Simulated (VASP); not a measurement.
Crystal: Sn2H3Br.

```xyz
6
Lattice="4.3602 0.0000 0.0000 -2.1801 3.7760 0.0000 0.0000 0.0000 7.0685" Properties=species:S:1:pos:R:3 pbc="T T T"
Sn    2.1801    1.2587    1.8451
Sn    0.0000    2.5173    5.2234
H     0.0000    0.0000    3.5343
H     2.1801    1.2587    4.5200
H     0.0000    2.5173    2.5485
Br    0.0000    0.0000    0.0000
```

The cell was built by a generator and needn't be a form met in nature.

```yaml
Program: VASP 6.6.1
Task: relaxation of cell and atoms
Functional: PBE
Potentials_or_basis: VASP PAW PBE potentials, release 64 (Sn_d, H, Br)
Cutoff: 520 eV
k_mesh: 4 × 4 × 2
Occupations: gaussian, width 0.15 eV
Spin: no spin polarisation
```

At the start: pressure -4.7 GPa; volume 19.40 Å³/atom.

Q: How do energy, volume and symmetry change on relaxing?

A: Over 18 steps the energy falls by 260.1 meV/atom and the volume is 17.06 Å³/atom (-12.0 %); space group P-3m1 (No. 164, to 0.05 Å).

The path:
```tsv
step	energy change (eV)	largest force (eV/Å)	pressure (GPa)	volume (Å³)
1	0.0000	2.2307	-4.70	116.38
2	-0.6964	2.0681	-3.29	107.06
3	-0.8372	0.7497	13.80	82.08
4	-1.2382	1.4331	1.57	94.90
5	-1.2656	0.6930	5.22	89.80
6	-1.2773	0.9782	4.36	91.16
7	-1.4682	0.1498	2.63	95.59
8	-1.4721	0.3347	1.99	96.52
9	-1.5047	0.2288	-0.36	100.71
10	-1.5048	0.2246	0.02	100.34
11	-1.5048	0.2267	-0.20	100.55
12	-1.5048	0.2261	-0.11	100.47
13	-1.5119	0.2130	-0.11	100.44
14	-1.5295	0.1734	0.04	100.33
15	-1.5463	0.2845	0.43	100.12
16	-1.5522	0.1495	0.64	100.47
17	-1.5585	0.0425	0.65	101.32
18	-1.5604	0.0425	0.00	102.37
```

Final structure:
```yaml
crystal:
  lattice:
    - [4.08419, 0.00000, 0.00000]
    - [-2.04209, 3.53701, 0.00000]
    - [0.00000, 0.00000, 7.08614]
  atoms:
    - { symbol: Sn, position: [0.66667, 0.33333, 0.32124] }
    - { symbol: Sn, position: [0.33333, 0.66667, 0.67876] }
    - { symbol: H, position: [0.00000, 0.00000, 0.50000] }
    - { symbol: H, position: [0.66667, 0.33333, 0.61444] }
    - { symbol: H, position: [0.33333, 0.66667, 0.38556] }
    - { symbol: Br, position: [0.00000, 0.00000, 0.00000] }
```

Caveat: the k mesh is coarse (spacing up to 0.44 Å⁻¹), so the values aren't converged.

The PBE cell relaxation behind this (6 atoms in its input) took 3.8 min of wall time on one MPI rank of AMD EPYC 7R43 (Zen 3). Launch command: `mpirun -np 1 vasp_std > vasp.out`. The host was shared with other jobs, which can slow a run.
